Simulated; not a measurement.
**Structure search: one Ag₃BiAs candidate**

Computed with DFT PBE, scalar-relativistic, plane waves, PAW. Cutoff 420 eV, Gaussian smearing, Γ-centred meshes. Cell and atoms relax first on a coarse mesh, the cell is then made exact in the group found at 0.06 to 0.08 Å, and last on a converged mesh; the steps can't lower the symmetry of their start. No spin polarisation.

The cell of Ag₃BiAs is invented: species swapped into a database cell of GaFe3As (P-6m2, No. 187), with As on the Ga sites, Ag on the Fe sites and Bi on the As sites. Lengths were set from tabulated atomic sizes, so they are only a guess.

```
Ag Bi As
1.0
     4.66308    0.00000    0.00000
    -2.33154    4.03834    0.00000
     0.00000    0.00000    5.59663
Ag Bi As
3 1 1
Direct
  0.66667 0.33333 0.24892
  0.66667 0.33333 0.75108
  0.00000 0.00000 0.00000
  0.00000 0.00000 0.50000
  0.33333 0.66667 0.00000
```

Formation energies are uncorrected and refer to the elements' standard structures at the same level.

Task: Which structure results?

Result: The symmetry stays P-6m2 (No. 187). The volume per atom grows by 5.6 %, from 21.1 to 22.3 Å³. The shortest distance goes from 2.69 Å (Ag–As) to 2.67 Å (Ag–As). Conventional cell: a = 4.616 Å, c = 6.032 Å. Around Ag on a site of symmetry 3m lie 5 Ag at 2.97–3.07 Å, 3 Bi at 3.05 Å and 3 As at 3.07 Å; Ag on a site of symmetry -6m2 is surrounded by 3 As at 2.67 Å, 2 Bi at 3.02 Å and 6 Ag at 3.07 Å; Bi is surrounded by 8 Ag at 3.02–3.05 Å; around As lie 3 Ag at 2.67 Å and 6 Ag at 3.07 Å.

```cif
data_structure
_symmetry_space_group_name_H-M 'P-6m2'
_symmetry_Int_Tables_number 187
_cell_length_a 4.6162
_cell_length_b 4.6162
_cell_length_c 6.0323
_cell_angle_alpha 90.000
_cell_angle_beta 90.000
_cell_angle_gamma 120.000
_cell_volume 111.32
loop_
_atom_site_label
_atom_site_type_symbol
_atom_site_symmetry_multiplicity
_atom_site_Wyckoff_symbol
_atom_site_fract_x
_atom_site_fract_y
_atom_site_fract_z
_atom_site_occupancy
Ag1 Ag 2 i 0.66667 0.33333 0.25378 1
Ag2 Ag 1 a 0.00000 0.00000 0.00000 1
Bi1 Bi 1 b 0.00000 0.00000 0.50000 1
As1 As 1 c 0.33333 0.66667 0.00000 1
```

Task: How does it come out in energy, and is it a metal?

Result: The formation energy is +0.17 eV/atom. The gap on the 12×12×6 mesh of the 5-atom cell is 0 eV (a metal).

The separate elements lie lower, so it is unstable against them.

The last run used Gaussian smearing of 0.10 eV. These runs have no spin–orbit coupling, which can matter for Bi. The cell is a metal run without spin; a magnetic state may lie lower. The reference form of As is held partly by dispersion forces, which this level lacks. Symmetry constrained the relaxation, so the result can be a saddle point. Another cell of the same search, in I4mm, lies 55 meV/atom lower, so this cell isn't the stable form at this level.

Run times: 3 of the runs behind this (PBE cell relaxation; inputs of 5 atoms) needed 8.6 to 91 s of wall time each, on one thread of AMD EPYC 9R45 (Zen 5). Launch command: `dft run input.yaml --threads 1 --pin off --max-ram 2560MiB --backend cpu --events-out ev --progress --plain --runs-dir out`. The hosts were shared with other jobs. The program was a development build.
